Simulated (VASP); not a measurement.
# Adsorption of HBr on the (1 0 0) face of ZnS

Aim: how strongly HBr binds to the (1 0 0) face of ZnS, and how it shifts the vacuum level. The molecule starts over a hollow site, inverted. The start is a cell from a database of measured crystal structures.

Calculated with VASP 6.6.1; RPBE; plane waves and PAW (Zn, S), in the first sound run; inputs show where later runs differ.

The database entry behind the starting cell differs from later determinations by our own check (about 0.4 % short), so it need not match the best structure at ambient conditions.

### Step 1. Set-up

The cell holds 16 atoms: 8 Zn and 8 S. Cell: a = 7.622 Å, b = 6.234 Å, c = 23.930 Å, α = 90.0°, β = 90.0°, γ = 90.0°. It derives from ZnS. the (1 0 0) slab of ZnS, cut from the database cell. Vacuum lies along c.

### Step 2. Relaxing the slab

The free atoms relax, while those held by selective dynamics keep their cut positions.

Contents of INCAR:

```
SYSTEM = ZnS
PREC = Normal
ENCUT = 300
EDIFF = 1E-05
NELM = 120
ISMEAR = 0
SIGMA = 0.05
LREAL = Auto
ALGO = Fast
GGA = RP
NBANDS = 89
LORBIT = 11
LWAVE = .FALSE.
LCHARG = .FALSE.
NCORE = 4
IBRION = 2
NSW = 40
ISIF = 2
EDIFFG = -0.03
POTIM = 0.4
MAXMIX = 40
IDIPOL = 3
LDIPOL = .TRUE.
DIPOL = 0.5 0.5 0.466
```

Contents of POSCAR:

```
ZnS
1.0
    7.6219975631      0.0000000000      0.0000000000
    0.0000000000      6.2340000000      0.0000000000
    0.0000000000      0.0000000000     23.9295623451
Zn S
8 8
Selective dynamics
Direct
    0.5000000000      0.0000000000      0.3740143600  F F F
    0.0000000000      0.0000000000      0.3740143600  F F F
    0.7500000000      0.5000000000      0.4199884800  F F F
    0.2500000000      0.5000000000      0.4199884800  F F F
    0.7500000000      0.0000000000      0.5119367200  T T T
    0.2500000000      0.0000000000      0.5119367200  T T T
    0.0000000000      0.5000000000      0.5579108400  T T T
    0.5000000000      0.5000000000      0.5579108400  T T T
    0.5000000000      0.6150000000      0.3740143600  F F F
    0.0000000000      0.6150000000      0.3740143600  F F F
    0.7500000000      0.1150000000      0.4199884800  F F F
    0.2500000000      0.1150000000      0.4199884800  F F F
    0.7500000000      0.6150000000      0.5119367200  T T T
    0.2500000000      0.6150000000      0.5119367200  T T T
    0.0000000000      0.1150000000      0.5579108400  T T T
    0.5000000000      0.1150000000      0.5579108400  T T T
```

Contents of KPOINTS:

```
Automatic mesh
0
Gamma
2 3 1
0 0 0
```

PAW data sets: Zn and S (PBE family, release 64).

Started as:

```
> mpirun -np 4 vasp_std
```

Log:

```text
[banner, memory and clock lines left out]
running    4 mpi-ranks, on    1 nodes
 distrk:  each k-point on    4 cores,    1 groups
 distr:  one band on    4 cores,    1 groups

 POSCAR found type information on POSCAR ZnS
 POSCAR found :  2 types and      16 ions
|                                                                             |
|               ----> ADVICE to this user running VASP <----                  |
|                                                                             |
|     You enforced a specific xc type in the INCAR file but a different       |
|     [... a line on the potential file left out ...]
|     I HOPE YOU KNOW WHAT YOU ARE DOING!                                     |
|                                                                             |

 LDA part: xc-table for (Slater+PW92), standard interpolation
 POSCAR, INCAR and KPOINTS ok, starting setup
 FFT: planning ... GRIDC
 FFT: planning ... GRID_SOFT
 FFT: planning ... GRID
 WAVECAR not read
 entering main loop
       N       E                     dE             d eps       ncg     rms          rms(c)
DAV:   1     0.769281318862E+03    0.76928E+03   -0.44842E+04   872   0.901E+02
DAV:   2     0.520161240394E+02   -0.71727E+03   -0.69840E+03   836   0.250E+02
DAV:   3    -0.466294888903E+02   -0.98646E+02   -0.97698E+02   840   0.906E+01
DAV:   4    -0.508940252350E+02   -0.42645E+01   -0.42493E+01   824   0.190E+01
DAV:   5    -0.510244456621E+02   -0.13042E+00   -0.13035E+00   896   0.328E+00    0.208E+01
RMM:   6    -0.460466052382E+02    0.49778E+01   -0.11241E+01   712   0.118E+01    0.161E+01
RMM:   7    -0.457853400353E+02    0.26127E+00   -0.76547E+00   712   0.872E+00    0.557E+00
RMM:   8    -0.457270281798E+02    0.58312E-01   -0.96962E-01   714   0.413E+00    0.272E+00
RMM:   9    -0.456563445794E+02    0.70684E-01   -0.40898E-01   712   0.210E+00    0.128E+00
RMM:  10    -0.456532893268E+02    0.30553E-02   -0.71658E-02   716   0.126E+00    0.405E-01
RMM:  11    -0.456551219304E+02   -0.18326E-02   -0.28181E-02   806   0.439E-01    0.383E-01
RMM:  12    -0.456539217241E+02    0.12002E-02   -0.11317E-02   712   0.315E-01    0.176E-01
RMM:  13    -0.456539084454E+02    0.13279E-04   -0.15078E-03   792   0.135E-01    0.127E-01
RMM:  14    -0.456546817465E+02   -0.77330E-03   -0.51159E-04   719   0.803E-02    0.506E-02
RMM:  15    -0.456551686608E+02   -0.48691E-03   -0.34921E-04   709   0.567E-02    0.310E-02
RMM:  16    -0.456559496931E+02   -0.78103E-03   -0.39377E-04   693   0.399E-02    0.698E-02
RMM:  17    -0.456560520416E+02   -0.10235E-03   -0.33767E-05   523   0.184E-02    0.527E-02
RMM:  18    -0.456562864931E+02   -0.23445E-03   -0.96346E-05   580   0.207E-02    0.259E-02
RMM:  19    -0.456563225201E+02   -0.36027E-04   -0.75229E-06   425   0.861E-03    0.119E-02
RMM:  20    -0.456563858650E+02   -0.63345E-04   -0.45482E-06   413   0.483E-03    0.543E-03
RMM:  21    -0.456564144771E+02   -0.28612E-04   -0.21694E-06   411   0.399E-03    0.778E-03
RMM:  22    -0.456564265568E+02   -0.12080E-04   -0.75414E-07   172   0.231E-03    0.522E-03
RMM:  23    -0.456564322802E+02   -0.57235E-05   -0.98393E-07   306   0.301E-03
   1 F= -.45656432E+02 E0= -.45656432E+02  d E =-.456564E+02
 curvature:   0.00 expect dE= 0.000E+00 dE for cont linesearch  0.000E+00
 trial: gam= 0.00000 g(F)=  0.383E+00 g(S)=  0.000E+00 ort = 0.000E+00 (trialstep = 0.100E+01)
 search vector abs. value=  0.383E+00
 bond charge predicted
       N       E                     dE             d eps       ncg     rms          rms(c)
DAV:   1    -0.459138697864E+02   -0.25744E+00   -0.45706E+01   766   0.223E+01    0.288E+00
RMM:   2    -0.460086854201E+02   -0.94816E-01   -0.81412E-01   712   0.345E+00    0.200E+00
RMM:   3    -0.459905926164E+02    0.18093E-01   -0.16502E-01   712   0.155E+00    0.963E-01
RMM:   4    -0.459884600962E+02    0.21325E-02   -0.47144E-02   719   0.851E-01    0.671E-01
RMM:   5    -0.459925586015E+02   -0.40985E-02   -0.30751E-02   725   0.542E-01    0.582E-01
RMM:   6    -0.459882785349E+02    0.42801E-02   -0.15696E-02   723   0.331E-01    0.819E-01
RMM:   7    -0.459888628835E+02   -0.58435E-03   -0.37932E-03   832   0.163E-01    0.924E-01
RMM:   8    -0.459887354949E+02    0.12739E-03   -0.85525E-04   713   0.102E-01    0.946E-01
RMM:   9    -0.459881018226E+02    0.63367E-03   -0.23204E-03   719   0.226E-01    0.898E-01
RMM:  10    -0.459904734367E+02   -0.23716E-02   -0.15629E-03   745   0.109E-01    0.109E+00
RMM:  11    -0.459909609768E+02   -0.48754E-03   -0.26234E-04   713   0.529E-02    0.107E+00
RMM:  12    -0.459911526613E+02   -0.19168E-03   -0.59510E-04   764   0.622E-02    0.903E-01
RMM:  13    -0.459907270809E+02    0.42558E-03   -0.71139E-04   804   0.568E-02    0.709E-01
RMM:  14    -0.459898666090E+02    0.86047E-03   -0.23294E-03   903   0.105E-01    0.364E-01
RMM:  15    -0.459897990251E+02    0.67584E-04   -0.10378E-03   849   0.776E-02    0.152E-01
RMM:  16    -0.459899522292E+02   -0.15320E-03   -0.42310E-04   777   0.487E-02    0.324E-02
RMM:  17    -0.459900805843E+02   -0.12836E-03   -0.76241E-05   643   0.249E-02    0.344E-02
RMM:  18    -0.459901758588E+02   -0.95275E-04   -0.54664E-05   539   0.217E-02    0.597E-02
RMM:  19    -0.459902221332E+02   -0.46274E-04   -0.96647E-06   424   0.123E-02    0.638E-02
RMM:  20    -0.459902445484E+02   -0.22415E-04   -0.41865E-06   424   0.808E-03    0.524E-02
RMM:  21    -0.459902444890E+02    0.59472E-07   -0.14279E-05   454   0.101E-02
   2 F= -.45990244E+02 E0= -.45990244E+02  d E =-.333812E+00
[... from here on, the cycles between the ionic steps are left out ...]
   3 F= -.46402714E+02 E0= -.46402714E+02  d E =-.746281E+00
   4 F= -.46549644E+02 E0= -.46549644E+02  d E =-.146931E+00
   5 F= -.46577076E+02 E0= -.46577076E+02  d E =-.174362E+00
   6 F= -.46639623E+02 E0= -.46639623E+02  d E =-.625466E-01
   7 F= -.46677707E+02 E0= -.46677707E+02  d E =-.100631E+00
   8 F= -.46706092E+02 E0= -.46706092E+02  d E =-.283851E-01
   9 F= -.46708236E+02 E0= -.46708236E+02  d E =-.305290E-01
  10 F= -.46716273E+02 E0= -.46716273E+02  d E =-.803732E-02
  11 F= -.46716374E+02 E0= -.46716374E+02  d E =-.813855E-02
  12 F= -.46720275E+02 E0= -.46720275E+02  d E =-.390060E-02
  13 F= -.46720983E+02 E0= -.46720983E+02  d E =-.460827E-02
  14 F= -.46720568E+02 E0= -.46720568E+02  d E =-.419411E-02
  15 F= -.46721124E+02 E0= -.46721124E+02  d E =-.475019E-02
  16 F= -.46723713E+02 E0= -.46723713E+02  d E =-.258872E-02
  17 F= -.46724418E+02 E0= -.46724418E+02  d E =-.329394E-02
  18 F= -.46726860E+02 E0= -.46726860E+02  d E =-.244178E-02
  19 F= -.46727899E+02 E0= -.46727899E+02  d E =-.348059E-02
  20 F= -.46727957E+02 E0= -.46727957E+02  d E =-.353838E-02
  21 F= -.46728246E+02 E0= -.46728246E+02  d E =-.382722E-02
  22 F= -.46729512E+02 E0= -.46729512E+02  d E =-.126661E-02
  23 F= -.46732550E+02 E0= -.46732550E+02  d E =-.430438E-02
  24 F= -.46733280E+02 E0= -.46733280E+02  d E =-.503445E-02
  25 F= -.46733973E+02 E0= -.46733973E+02  d E =-.572746E-02
  26 F= -.46735754E+02 E0= -.46735754E+02  d E =-.178058E-02
  27 F= -.46737012E+02 E0= -.46737012E+02  d E =-.303911E-02
  28 F= -.46736408E+02 E0= -.46736408E+02  d E =-.243535E-02
  29 F= -.46737214E+02 E0= -.46737214E+02  d E =-.324140E-02
 curvature:  -2.46 expect dE=-0.103E-02 dE for cont linesearch -0.191E-05
 trial: gam= 0.25285 g(F)=  0.419E-03 g(S)=  0.000E+00 ort =-0.623E-04 (trialstep = 0.221E+01)
 search vector abs. value=  0.707E-03
 bond charge predicted
       N       E                     dE             d eps       ncg     rms          rms(c)
DAV:   1    -0.467373646512E+02   -0.15374E-03   -0.46587E-01   739   0.209E+00    0.183E-01
RMM:   2    -0.467380652167E+02   -0.70057E-03   -0.43085E-03   709   0.232E-01    0.352E-01
RMM:   3    -0.467377156227E+02    0.34959E-03   -0.95387E-04   698   0.989E-02    0.140E-01
RMM:   4    -0.467377387766E+02   -0.23154E-04   -0.70369E-04   684   0.695E-02    0.111E-01
RMM:   5    -0.467378049478E+02   -0.66171E-04   -0.23235E-04   703   0.411E-02    0.136E-01
RMM:   6    -0.467378201530E+02   -0.15205E-04   -0.72317E-05   550   0.221E-02    0.991E-02
RMM:   7    -0.467378539497E+02   -0.33797E-04   -0.15801E-05   441   0.122E-02    0.823E-02
RMM:   8    -0.467378680216E+02   -0.14072E-04   -0.27675E-05   490   0.119E-02    0.499E-02
RMM:   9    -0.467378700897E+02   -0.20680E-05   -0.29568E-06   413   0.620E-03
  30 F= -.46737870E+02 E0= -.46737870E+02  d E =-.655607E-03
 trial-energy change:   -0.000656  1 .order   -0.000619   -0.000892   -0.000346
 step:   3.6149(harm=  3.6149)  dis= 0.00287  next Energy=   -46.737943 (dE=-0.729E-03)
 reached required accuracy - stopping structural energy minimisation
```

Elapsed: 3.4 min, on 4 MPI ranks of Intel Xeon 6975P-C (Granite Rapids), shared host; peak memory 0.75 GiB.

The logs omit lines about the potential files and the build; timing stands in the text.

OUTCAR, selected parts (step 2):

```text
ion  position               nearest neighbor table
   1  0.500  0.000  0.374-  11 2.31  12 2.31   9 2.40
   2  0.000  0.000  0.374-  11 2.31  12 2.31  10 2.40
   3  0.750  0.500  0.420-  13 2.31  10 2.31   9 2.31  11 2.40
   4  0.250  0.500  0.420-  14 2.31  10 2.31   9 2.31  12 2.40
   5  0.750  0.000  0.512-  11 2.31  15 2.31  16 2.31  13 2.40
   6  0.250  0.000  0.512-  12 2.31  15 2.31  16 2.31  14 2.40
   7  0.000  0.500  0.558-  13 2.31  14 2.31  15 2.40
   8  0.500  0.500  0.558-  13 2.31  14 2.31  16 2.40
   9  0.500  0.615  0.374-   3 2.31   4 2.31   1 2.40
  10  0.000  0.615  0.374-   3 2.31   4 2.31   2 2.40
  11  0.750  0.115  0.420-   5 2.31   2 2.31   1 2.31   3 2.40
  12  0.250  0.115  0.420-   6 2.31   2 2.31   1 2.31   4 2.40
  13  0.750  0.615  0.512-   3 2.31   7 2.31   8 2.31   5 2.40
  14  0.250  0.615  0.512-   4 2.31   7 2.31   8 2.31   6 2.40
  15  0.000  0.115  0.558-   5 2.31   6 2.31   7 2.40
  16  0.500  0.115  0.558-   5 2.31   6 2.31   8 2.40

  LATTYP: Found a simple orthorhombic cell.
 ALAT       =     6.2340000000
 B/A-ratio  =     1.2226495931
 C/A-ratio  =     3.8385566803

 Subroutine GETGRP returns: Found  4 space group operations
 (whereof  2 operations were pure point group operations)

The static configuration has the point symmetry C_1h.
 The point group associated with its full space group is C_2v.

 Found      4 irreducible k-points:

   k-points           NKPTS =      4   k-points in BZ     NKDIM =      4   number of bands    NBANDS=     89

   dimension x,y,z NGX =    32 NGY =   28 NGZ =  108
   dimension x,y,z NGXF=    64 NGYF=   56 NGZF=  216

   ENCUT  =  300.0 eV  22.05 Ry    4.70 a.u.  10.76  8.80 33.79*2*pi/ulx,y,z

   NELECT =     144.0000    total number of electrons

 k-points in reciprocal lattice and weights: Automatic mesh
   0.00000000  0.00000000  0.00000000       0.167
   0.50000000  0.00000000  0.00000000       0.167
   0.00000000  0.33333333  0.00000000       0.333
   0.50000000  0.33333333  0.00000000       0.333

 dipolmoment           0.000000      0.000000      0.131562 electrons x Angstroem

 average (electrostatic) potential at core
       1 -42.2446       2 -42.2446       3 -41.5268       4 -41.5268       5 -41.7858
       6 -41.7858       7 -42.1255       8 -42.1255       9 -93.3248      10 -93.3248
      11 -94.3243      12 -94.3243      13 -94.2583      14 -94.2583      15 -93.7203
      16 -93.7203

 E-fermi :  -2.9961

 k-point     1 :       0.0000    0.0000    0.0000
  band No.  band energies     occupation
    ...
     68      -3.9664      2.00000
     69      -3.8665      2.00000
     70      -3.6385      2.00000
     71      -3.5239      2.00000
     72      -3.2409      2.00000
     73      -1.5564      0.00000
     74      -0.8482      0.00000
     75      -0.2876      0.00000
     76       0.5071      0.00000
     77       0.5917      0.00000
    ...

 k-point     2 :       0.5000    0.0000    0.0000
  band No.  band energies     occupation
    ...
     68      -4.3002      2.00000
     69      -4.1723      2.00000
     70      -4.1723      2.00000
     71      -3.6424      2.00000
     72      -3.6424      2.00000
     73      -1.0051      0.00000
     74      -1.0051      0.00000
     75       0.4402      0.00000
     76       0.4402      0.00000
     77       1.1416      0.00000
    ...

 k-point     3 :       0.0000    0.3333    0.0000
  band No.  band energies     occupation
    ...
     68      -4.1547      2.00000
     69      -3.8725      2.00000
     70      -3.8063      2.00000
     71      -3.6960      2.00000
     72      -3.4840      2.00000
     73      -1.0658      0.00000
     74      -0.8791      0.00000
     75       0.1026      0.00000
     76       0.4768      0.00000
     77       0.4782      0.00000
    ...

  Total        6.6648042      2.0844800     -1.3136874      0.0000000      1.3734359      0.0000000
  in kB        9.3913411      2.9372300     -1.8511101      0.0000000      1.9353015      0.0000000
  external PRESSURE =       3.4924870 kB  Pullay stress =       0.0000000 kB

  energy-cutoff  :      300.00
  volume of cell :     1137.03
      direct lattice vectors                 reciprocal lattice vectors
     7.621997563  0.000000000  0.000000000     0.131199202  0.000000000  0.000000000
     0.000000000  6.234000000  0.000000000     0.000000000  0.160410651  0.000000000
     0.000000000  0.000000000 23.929562345     0.000000000  0.000000000  0.041789314

 POSITION                                       TOTAL-FORCE (eV/Angst)
 -----------------------------------------------------------------------------------
      3.81100      0.00000      8.95000        -0.000000     -1.188507      0.934298
      0.00000      0.00000      8.95000        -0.000000     -1.188507      0.934298
      5.71650      3.11700     10.05014        -0.000000      0.272591     -0.166670
      1.90550      3.11700     10.05014        -0.000000      0.272591     -0.166670
      5.71650      6.19474     12.46806        -0.000000     -0.024979      0.009397
      1.90550      6.19474     12.46806        -0.000000     -0.024979      0.009397
      7.62200      2.73136     13.04279         0.000000     -0.005823     -0.013736
      3.81100      2.73136     13.04279         0.000000     -0.005823     -0.013736
      3.81100      3.83391      8.95000        -0.000000      0.504749     -0.581007
      0.00000      3.83391      8.95000        -0.000000      0.504749     -0.581007
      5.71650      0.71691     10.05014        -0.000000      0.420621     -0.175945
      1.90550      0.71691     10.05014        -0.000000      0.420621     -0.175945
      5.71650      3.81535     12.38798        -0.000000      0.001855     -0.012633
      1.90550      3.81535     12.38798        -0.000000      0.001855     -0.012633
      0.00000      0.58606     13.65146        -0.000000      0.019492      0.006297
      3.81100      0.58606     13.65146        -0.000000      0.019492      0.006297
 -----------------------------------------------------------------------------------
    total drift:                                0.000000      0.001089     -0.089566

  FREE ENERGIE OF THE ION-ELECTRON SYSTEM (eV)
  ---------------------------------------------------
  free  energy   TOTEN  =       -46.7378700897 eV

  energy  without entropy=      -46.7378700897  energy(sigma->0) =      -46.73787009

 reached required accuracy - stopping structural energy minimisation

 vacuum level on the upper side and lower side of the slab         2.250         1.716

 total charge
# of ion       s       p       d       tot
------------------------------------------
    1        0.525   0.364   9.782  10.671
    2        0.525   0.364   9.782  10.671
    3        0.509   0.450   9.788  10.747
    4        0.509   0.450   9.788  10.747
    5        0.505   0.423   9.786  10.714
    6        0.505   0.423   9.786  10.714
    7        0.556   0.441   9.782  10.780
    8        0.556   0.441   9.782  10.780
    9        1.326   2.409   0.000   3.735
   10        1.326   2.409   0.000   3.735
   11        1.325   2.422   0.000   3.747
   12        1.325   2.422   0.000   3.747
   13        1.319   2.449   0.000   3.768
   14        1.319   2.449   0.000   3.768
   15        1.335   2.407   0.000   3.742
   16        1.335   2.407   0.000   3.742
--------------------------------------------------
tot         14.800  22.730  78.276 115.807

[... 1 further part left out ...]
```

The gap is read on the k-mesh alone, so it is an upper bound where the band edges lie off the mesh. The PAW data sets were made with PBE, which is usual practice but a small mismatch for other functionals. The run keeps the 2 symmetry operations of its start, so it cannot find a distortion of lower symmetry.

Step by step (22 of 30):

| step | energy less that of the first step (eV) | largest force (eV/Å) |
| --- | --- | --- |
| 1 | 0.0000 | 1.4812 |
| 2 | -0.3338 | 1.1844 |
| 4 | -0.8932 | 0.4001 |
| 5 | -0.9206 | 0.4600 |
| 7 | -1.0213 | 0.2935 |
| 8 | -1.0497 | 0.1773 |
| 9 | -1.0518 | 0.1566 |
| 11 | -1.0599 | 0.1016 |
| 12 | -1.0638 | 0.0579 |
| 13 | -1.0646 | 0.0729 |
| 15 | -1.0647 | 0.0929 |
| 16 | -1.0673 | 0.0506 |
| 18 | -1.0704 | 0.0508 |
| 19 | -1.0715 | 0.0931 |
| 20 | -1.0715 | 0.1797 |
| 22 | -1.0731 | 0.1144 |
| 23 | -1.0761 | 0.0914 |
| 24 | -1.0768 | 0.1390 |
| 26 | -1.0793 | 0.0904 |
| 27 | -1.0806 | 0.0526 |
| 29 | -1.0808 | 0.0565 |
| 30 | -1.0814 | 0.0267 |

The atoms that moved most (Å):

| atom | dx | dy | dz | length |
| --- | --- | --- | --- | --- |
| Zn7 | 0.000 | -0.386 | -0.308 | 0.493 |
| Zn8 | 0.000 | -0.386 | -0.308 | 0.493 |
| S16 | 0.000 | -0.131 | 0.301 | 0.328 |
| S15 | 0.000 | -0.131 | 0.301 | 0.328 |
| Zn5 | 0.000 | -0.039 | 0.218 | 0.221 |
| Zn6 | 0.000 | -0.039 | 0.218 | 0.221 |
| S14 | 0.000 | -0.019 | 0.138 | 0.139 |
| S13 | 0.000 | -0.019 | 0.138 | 0.139 |

The relaxed structure:

```xyz
16
Lattice="7.6220 0.0000 0.0000 0.0000 6.2340 0.0000 0.0000 0.0000 23.9296" Properties=species:S:1:pos:R:3
Zn    3.8110    0.0000    8.9500
Zn    0.0000    0.0000    8.9500
Zn    5.7165    3.1170   10.0501
Zn    1.9055    3.1170   10.0501
Zn    5.7165   -0.0393   12.4681
Zn    1.9055   -0.0393   12.4681
Zn    0.0000    2.7314   13.0428
Zn    3.8110    2.7314   13.0428
S     3.8110    3.8339    8.9500
S     0.0000    3.8339    8.9500
S     5.7165    0.7169   10.0501
S     1.9055    0.7169   10.0501
S     5.7165    3.8154   12.3880
S     1.9055    3.8154   12.3880
S     0.0000    0.5861   13.6515
S     3.8110    0.5861   13.6515
```

A gap read on the k-mesh alone can miss the band edges.

Numbers from this step:

| Property | Result |
| --- | --- |
| electronic cycles | 311 |
| electrons | 144 |
| free energy (TOTEN) | -46.74 eV |
| Fermi energy | -2.996 eV |
| metallic | no |
| dipole moment | 0, 0, 0.1316 e·Å |
| gap on the k-mesh | 1.684 eV |
| least direct gap on the k-mesh | 1.684 eV |

The run ended after 30 ionic steps, 1.081 eV below its first step, once the forces on the free atoms met EDIFFG = -0.03.

VASP counts the dipole in electrons times Å, so a positive number points the physical dipole along −c.

[end of part 1 of 6]

[Lines on the potential files, build, host, timing and source positions are cut from VASP's logs without a mark.]

[Logs are printed without paths, hosts, clocks, repeated set-up lines and the standing remarks that a program may print on its own settings, such as how far it seeks lower states.]

[Hosts, paths, dates, database ids (printed as entryN), source tags and the programs' standing remarks are cut or masked in the printed files.]

[Runs that stopped without an error message from VASP are left out.]

[In band tables of VASP the shares of atoms and orbitals are scaled to a sum of 1 inside the atoms' spheres.]
